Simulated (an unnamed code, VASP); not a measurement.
# Si12H6C in two plane-wave programs, part 2 of 2

Aim: how closely do two programs agree when they are given the same cell, functional and k mesh? Of the first pair: The cell is taken from a series of runs on this material, whose earlier steps may have relaxed, scaled, displaced or heated it; both programs get it as it stands.

VASP 6.6.1 and the unnamed code.

So far: Set-up; the unnamed code: single point, PBE, pair 1; VASP: single point, PBE, pair 1; Differences.

### 5. The unnamed code: relaxation, PBE

Level of this step: the unnamed code beside VASP: Kohn-Sham DFT, plane waves, PBE (unnamed code).

The two programs are compared at the cell with which this relaxation starts, whose forces are those of its first step.

The structure compared here is the start of the unnamed-code relaxation; VASP solves that cell, so the two are compared at the walk's first step.

Contents of input.yaml:

```yaml
crystal:
  lattice:
    - [7.6791796437, 0.0, 0.0]
    - [3.8395898218, 6.6503646517, 0.0]
    - [0.0, 0.0, 24.6937769138]
  atoms:
    - { symbol: H, position: [0.134128911, 0.0, 0.71652777] }
    - { symbol: H, position: [0.866673032, 0.133827248, 0.71652777] }
    - { symbol: H, position: [0.00050028, 0.866172752, 0.71652777] }
    - { symbol: H, position: [0.634128911, 0.0, 0.71652777] }
    - { symbol: H, position: [0.366673032, 0.133827248, 0.71652777] }
    - { symbol: H, position: [0.50050028, 0.866172752, 0.71652777] }
    - { symbol: C, position: [0.0, 0.0, 0.701949199] }
    - { symbol: C, position: [0.5, 0.0, 0.701949199] }
    - { symbol: H, position: [0.0, 0.5, 0.683725984] }
    - { symbol: H, position: [0.5, 0.5, 0.683725984] }
    - { symbol: Si, position: [0.0, 0.0, 0.628246419] }
    - { symbol: Si, position: [0.5, 0.0, 0.628246419] }
    - { symbol: Si, position: [0.0, 0.5, 0.628246419] }
    - { symbol: Si, position: [0.5, 0.5, 0.628246419] }
    - { symbol: Si, position: [0.833333333, 0.333333333, 0.596507532] }
    - { symbol: Si, position: [0.333333333, 0.333333333, 0.596507532] }
    - { symbol: Si, position: [0.833333333, 0.833333333, 0.596507532] }
    - { symbol: Si, position: [0.333333333, 0.833333333, 0.596507532] }
    - { symbol: Si, position: [0.833333333, 0.333333333, 0.501290872] }
    - { symbol: Si, position: [0.333333333, 0.333333333, 0.501290872] }
    - { symbol: Si, position: [0.833333333, 0.833333333, 0.501290872] }
    - { symbol: Si, position: [0.333333333, 0.833333333, 0.501290872] }
    - { symbol: Si, position: [0.166666667, 0.166666667, 0.469551985] }
    - { symbol: Si, position: [0.666666667, 0.166666667, 0.469551985] }
    - { symbol: Si, position: [0.166666667, 0.666666667, 0.469551985] }
    - { symbol: Si, position: [0.666666667, 0.666666667, 0.469551985] }
    - { symbol: Si, position: [0.166666667, 0.166666667, 0.374335324] }
    - { symbol: Si, position: [0.666666667, 0.166666667, 0.374335324] }
    - { symbol: Si, position: [0.166666667, 0.666666667, 0.374335324] }
    - { symbol: Si, position: [0.666666667, 0.666666667, 0.374335324] }
    - { symbol: Si, position: [0.0, 0.0, 0.342596438] }
    - { symbol: Si, position: [0.5, 0.0, 0.342596438] }
    - { symbol: Si, position: [0.0, 0.5, 0.342596438] }
    - { symbol: Si, position: [0.5, 0.5, 0.342596438] }
    - { symbol: H, position: [0.0, 0.0, 0.28347223] }
    - { symbol: H, position: [0.5, 0.0, 0.28347223] }
    - { symbol: H, position: [0.0, 0.5, 0.28347223] }
    - { symbol: H, position: [0.5, 0.5, 0.28347223] }
kpoints:
  mp_grid: { grid: [3, 3, 1] }
scf:
  occupations: { method: fermi_dirac, width: 0.02 }
  n_extra_bands: 26
hamiltonian:
  xc: pbe
  pseudopotentials: { kind: paw }
output:
  forces: true
  write_potential: true
  volumetric_format: []
efield:
  axis: 3
  dipole_correction: true
relax:
  f_tol: 0.03
  max_steps: 70
  constraints: [{ sites: [26, 27, 28, 29, 30, 31, 32, 33, 34, 35, 36, 37] }]
```

Started as:

```console
> dft run input.yaml --threads 4 --pin off --max-ram 11264MiB --backend cpu --events-out ev --progress --plain --runs-dir out
```

Numbers of over 12 decimals in the logs are rounded to 6 here.

The program printed:

```text
[...]
Crystal: 38 atoms, lattice volume = 1261.095 Å³
Basis set: ecut = 420 eV, 24641 PW (Γ), exchange–correlation on 108×108×360 points (8 copies of the dense FFT grid, shifted against one another)
Bands: 84, of which v1, the nominal top of the filled ones, is band 58 counted from 1 (57 counted from 0)
Symmetry: 2 space group operations
[...]
k-points: 5 of 9 (time reversal used)
[...]
- { symbol: Si, position: [0.334912, 0.331116, 0.597911] }
    - { symbol: Si, position: [0.831803, 0.835519, 0.597967] }
    - { symbol: Si, position: [0.331803, 0.835519, 0.597967] }
[...]
- { symbol: Si, position: [0.0, 0.0, 0.342596438] }
    - { symbol: Si, position: [0.5, 0.0, 0.342596438] }
    - { symbol: Si, position: [0.0, 0.5, 0.342596438] }
    - { symbol: Si, position: [0.5, 0.5, 0.342596438] }
    - { symbol: H, position: [0.0, 0.0, 0.28347223] }
    - { symbol: H, position: [0.5, 0.0, 0.28347223] }
    - { symbol: H, position: [0.0, 0.5, 0.28347223] }
    - { symbol: H, position: [0.5, 0.5, 0.28347223] }
```

Elapsed: 2.4 min, on 4 threads of Arm Neoverse N1, shared host; peak memory 2.3 GiB.

### 6. VASP: single point, PBE, start cell, pair 2

The same cell, functional, mesh and smearing now go to VASP, with its own data sets.

Contents of INCAR:

```
SYSTEM = Si12H6C
PREC = Accurate
ENCUT = 520
EDIFF = 1E-06
NELM = 120
ISMEAR = -1
SIGMA = 0.02
LREAL = Auto
ALGO = Normal
GGA = PE
NBANDS = 84
LORBIT = 11
LWAVE = .FALSE.
LCHARG = .FALSE.
ISIF = 2
LDIPOL = .TRUE.
IDIPOL = 3
DIPOL = 0.5 0.5 0.528
LVHAR = .TRUE.
LASPH = .TRUE.
GGA_COMPAT = .FALSE.
EFERMI = MIDGAP
NELMDL = -8
KPAR = 4
```

Contents of POSCAR:

```
Si12H6C
1.0
    7.6791796437      0.0000000000      0.0000000000
    3.8395898218      6.6503646517      0.0000000000
    0.0000000000      0.0000000000     24.6937769138
H C Si
12 2 24
Direct
    0.1341289222      0.0000000000      0.7165277739
    0.8666730667      0.1338272481      0.7165277739
    0.0005002886      0.8661728043      0.7165277739
    0.6341289222      0.0000000000      0.7165277739
    0.3666730667      0.1338272481      0.7165277739
    0.5005002886      0.8661728043      0.7165277739
    0.0000000477      0.4999999510      0.6837259873
    0.5000000477      0.4999999510      0.6837259873
    0.0000000116      0.0000000000      0.2834722296
    0.5000000116      0.0000000000      0.2834722296
    0.0000000477      0.4999999510      0.2834722296
    0.5000000477      0.4999999510      0.2834722296
    0.0000000116      0.0000000000      0.7019492020
    0.5000000116      0.0000000000      0.7019492020
    0.0000000116      0.0000000000      0.6282464223
    0.5000000116      0.0000000000      0.6282464223
    0.0000000477      0.4999999510      0.6282464223
    0.5000000477      0.4999999510      0.6282464223
    0.8333333845      0.3333333007      0.5965075351
    0.3333333845      0.3333333007      0.5965075351
    0.8333333454      0.8333334020      0.5965075351
    0.3333333454      0.8333334020      0.5965075351
    0.8333333845      0.3333333007      0.5012908735
    0.3333333845      0.3333333007      0.5012908735
    0.8333333454      0.8333334020      0.5012908735
    0.3333333454      0.8333334020      0.5012908735
    0.1666666980      0.1666666503      0.4695519863
    0.6666666980      0.1666666503      0.4695519863
    0.1666667341      0.6666666013      0.4695519863
    0.6666667341      0.6666666013      0.4695519863
    0.1666666980      0.1666666503      0.3743353247
    0.6666666980      0.1666666503      0.3743353247
    0.1666667341      0.6666666013      0.3743353247
    0.6666667341      0.6666666013      0.3743353247
    0.0000000116      0.0000000000      0.3425964375
    0.5000000116      0.0000000000      0.3425964375
    0.0000000477      0.4999999510      0.3425964375
    0.5000000477      0.4999999510      0.3425964375
```

Contents of KPOINTS:

```
Automatic mesh
0
Gamma
3 3 1
0 0 0
```

The projector-augmented-wave data sets are H, C and Si (PBE family, release 64).

Started as:

```console
> mpirun -np 4 vasp_std
```

The program printed:

```text
[... set-up lines as in an earlier step ...]
 entering main loop
       N       E                     dE             d eps       ncg     rms          rms(c)
DAV:   1     0.546012207682E+03    0.54601E+03   -0.39222E+04   840   0.104E+03
DAV:   2    -0.128600505331E+03   -0.67461E+03   -0.65041E+03  1136   0.191E+02
DAV:   3    -0.197089426995E+03   -0.68489E+02   -0.67700E+02  1008   0.611E+01
DAV:   4    -0.200274256932E+03   -0.31848E+01   -0.31765E+01  1240   0.153E+01
[...]
DAV:  28    -0.189489061847E+03   -0.17917E-05   -0.21622E-07   688   0.135E-03    0.718E-04
DAV:  29    -0.189489063023E+03   -0.11761E-05   -0.12319E-07   720   0.904E-04    0.191E-04
DAV:  30    -0.189489063670E+03   -0.64750E-06   -0.59760E-08   736   0.592E-04
   1 F= -.18948906E+03 E0= -.18948906E+03  d E =-.113517E-11
```

From OUTCAR (step 6):

```text
  Total        6.8223770      6.6508426     22.6035283     -0.0024375      0.0027279     -0.1026479
  in kB        8.6675926      8.4496641     28.7169962     -0.0030967      0.0034658     -0.1304106
  external PRESSURE =      15.2780843 kB  Pullay stress =       0.0000000 kB

 POSITION                                       TOTAL-FORCE (eV/Angst)
 -----------------------------------------------------------------------------------
      1.03000      0.00000     17.69378         0.097481      0.040039      0.294489
      7.16918      0.89000     17.69378        -0.169258      0.235257      0.342098
      3.32959      5.76036     17.69378        -0.094378     -0.268234      0.340894
      4.86959      0.00000     17.69378         0.097481      0.040039      0.294489
      3.32959      0.89000     17.69378        -0.169258      0.235257      0.342098
      7.16918      5.76036     17.69378        -0.094378     -0.268234      0.340894
      1.91980      3.32518     16.88378        -0.000545     -0.008866      2.949019
      5.75938      3.32518     16.88378        -0.000545     -0.008866      2.949019
      0.00000      0.00000      7.00000        -0.000001      0.005270     -0.763140
      3.83959      0.00000      7.00000        -0.000001      0.005270     -0.763140
      1.91980      3.32518      7.00000        -0.000010     -0.005016     -0.764409
      5.75938      3.32518      7.00000        -0.000010     -0.005016     -0.764409
      0.00000      0.00000     17.33378         0.169036      0.002791      0.956791
      3.83959      0.00000     17.33378         0.169036      0.002791      0.956791
[...]
-----------------------------------------------------------------------------------
    total drift:                               -0.000524     -0.000009      0.026032

  FREE ENERGIE OF THE ION-ELECTRON SYSTEM (eV)
  ---------------------------------------------------
  free  energy   TOTEN  =      -189.4890636703 eV

  energy  without entropy=     -189.4890636703  energy(sigma->0) =     -189.48906367

[... 2 parts as in an earlier step ...]

[... 1 further part left out ...]
[key lines of the parts left out:]
E-fermi :   0.2969
```

### 7. Differences

Forces on 10 of the 38 atoms, those with the largest forces and the largest differences (eV/Å; atoms numbered as in POSCAR):

| atom | unnamed code x, y, z | VASP x, y, z |
| --- | --- | --- |
| H3 | -0.084, -0.249, 0.334 | -0.094, -0.268, 0.341 |
| H5 | -0.159, 0.216, 0.335 | -0.169, 0.235, 0.342 |
| H6 | -0.084, -0.249, 0.334 | -0.094, -0.268, 0.341 |
| H7 | -0.001, -0.009, 2.965 | -0.001, -0.009, 2.949 |
| H8 | -0.001, -0.009, 2.965 | -0.001, -0.009, 2.949 |
| C14 | 0.170, 0.003, 0.967 | 0.169, 0.003, 0.957 |
| Si15 | -0.003, -0.024, -1.543 | -0.003, -0.024, -1.548 |
| Si16 | -0.003, -0.024, -1.543 | -0.003, -0.024, -1.548 |
| Si17 | 0.006, 0.013, -2.986 | 0.006, 0.014, -2.975 |
| Si18 | 0.006, 0.013, -2.986 | 0.006, 0.014, -2.975 |

The forces differ by 7.1 meV/Å r.m.s., which is 1.1 % of the r.m.s. force of 0.649 eV/Å (both taken over all components). Where the cell holds vacuum, a pressure given here is an average over it and none of the material.

### 8. The unnamed code: relaxation, PBE

This run makes the geometry at which the two programs are then compared.

The structure compared here is the end of the unnamed-code relaxation.

This is the run of step 5 again, met here at its other cell.

### 9. VASP: single point, PBE, relaxed atoms in a fixed cell, pair 3

The same cell, functional, mesh and smearing now go to VASP, with its own data sets.

INCAR, as its differences from that of step 6:

```diff
@@ -17,3 +17,3 @@
 IDIPOL = 3
-DIPOL = 0.5 0.5 0.528
+DIPOL = 0.5 0.5 0.53
 LVHAR = .TRUE.
```

Contents of POSCAR:

```
Si12H6C
1.0
    7.6791796437      0.0000000000      0.0000000000
    3.8395898218      6.6503646517      0.0000000000
    0.0000000000      0.0000000000     24.6937769138
H C Si
12 2 24
Direct
    0.1004860256      0.0503794893      0.7240821805
    0.8479691552      0.1030255897      0.7238830042
    0.0490232119      0.8488591630      0.7241721838
    0.6004860256      0.0503794893      0.7240821805
    0.3479691552      0.1030255897      0.7238830042
    0.5490232119      0.8488591630      0.7241721838
    0.0005364141      0.4995850758      0.6895238791
    0.5005364141      0.4995850758      0.6895238791
    0.0000000000      0.0000000000      0.2834722300
    0.5000000000      0.0000000000      0.2834722300
    0.0000000000      0.5000000000      0.2834722300
    0.5000000000      0.5000000000      0.2834722300
    0.9993570644      0.0002201462      0.7083260425
    0.4993570644      0.0002201462      0.7083260425
    0.9999377967      0.9993311885      0.6311375986
    0.4999377967      0.9993311885      0.6311375986
    0.0001723852      0.5005673818      0.6284030267
    0.5001723852      0.5005673818      0.6284030267
    0.8349123102      0.3311156752      0.5979114990
    0.3349123102      0.3311156752      0.5979114990
    0.8318032259      0.8355190592      0.5979673421
    0.3318032259      0.8355190592      0.5979673421
    0.8336177997      0.3329647539      0.5022648684
    0.3336177997      0.3329647539      0.5022648684
    0.8331093938      0.8335599398      0.5023289515
    0.3331093938      0.8335599398      0.5023289515
    0.1667809278      0.1665775427      0.4698741197
    0.6667809278      0.1665775427      0.4698741197
    0.1666083515      0.6666253360      0.4700067457
    0.6666083515      0.6666253360      0.4700067457
    0.1666666670      0.1666666670      0.3743353240
    0.6666666670      0.1666666670      0.3743353240
    0.1666666670      0.6666666670      0.3743353240
    0.6666666670      0.6666666670      0.3743353240
    0.0000000000      0.0000000000      0.3425964380
    0.5000000000      0.0000000000      0.3425964380
    0.0000000000      0.5000000000      0.3425964380
    0.5000000000      0.5000000000      0.3425964380
```

KPOINTS is that of step 6.

Started as:

```console
> mpirun -np 4 vasp_std
```

The program printed:

```text
[... set-up lines as in an earlier step ...]
 entering main loop
       N       E                     dE             d eps       ncg     rms          rms(c)
[... 27 cycles as in an earlier step ...]
   1 F= -.19009894E+03 E0= -.19009894E+03  d E =-.523704E-12
```

From OUTCAR (step 9):

```text
[... 6 parts as in an earlier step ...]

[... 1 further part left out ...]
[key lines of the parts left out:]
E-fermi :   0.2666
```

### 10. Differences

Both answers:

| quantity | unnamed code | VASP | difference |
| --- | --- | --- | --- |
| gap on the k mesh (eV) | 1.097 | 1.099 | -0.002 |

Forces on 10 of the 38 atoms, those with the largest forces and the largest differences (eV/Å; atoms numbered as in POSCAR):

| atom | unnamed code x, y, z | VASP x, y, z |
| --- | --- | --- |
| H2 | -0.002, -0.002, 0.001 | -0.020, 0.012, 0.008 |
| H4 | 0.001, 0.000, 0.000 | 0.022, 0.007, 0.007 |
| H5 | -0.002, -0.002, 0.001 | -0.020, 0.012, 0.008 |
| H9 | 0.000, 0.000, -0.777 | 0.000, 0.000, -0.763 |
| H10 | 0.000, 0.000, -0.777 | 0.000, 0.000, -0.763 |
| H12 | 0.000, 0.000, -0.777 | -0.001, 0.001, -0.763 |
| Si35 | -0.001, 0.000, 0.850 | -0.001, 0.000, 0.836 |
| Si36 | -0.001, 0.000, 0.850 | -0.001, 0.000, 0.836 |
| Si37 | 0.001, 0.000, 0.850 | 0.000, 0.000, 0.837 |
| Si38 | 0.001, 0.000, 0.850 | 0.000, 0.000, 0.837 |

The forces differ by 7.4 meV/Å r.m.s., which is 3.5 % of the r.m.s. force of 0.213 eV/Å (both taken over all components). A gap on the mesh is an upper bound, since the band edges may lie between its points. Where the cell holds vacuum, a pressure given here is an average over it and none of the material.

### 11. Results

* r.m.s. force difference (single point, PBE, pair 1): 3.5 % of the r.m.s. force
* r.m.s. force difference (single point, PBE, start cell, pair 2): 1.1 % of the r.m.s. force
* r.m.s. force difference (single point, PBE, relaxed atoms in a fixed cell, pair 3): 3.5 % of the r.m.s. force

In words: The r.m.s. force difference is 3.5 % of the r.m.s. force (single point, PBE, pair 1), beyond the 3 % picked in this series as the mark of a large difference. Pairs 1 and 3 hold one cell, so they aren't independent. Such differences can come from data sets, numerical settings and the points named under the comparisons, not from the functional's error against experiment.

[Lines on the potential files, build, host, timing and source positions are cut from VASP's logs without a mark.]

[Logs are printed without paths, hosts, clocks, repeated set-up lines and the standing remarks that a program may print on its own settings, such as how far it seeks lower states.]

[Hosts, paths, dates, database ids (printed as entryN), source tags and the programs' standing remarks are cut or masked in the printed files.]

[VASP runs that did not converge can be left out without a line of their own.]
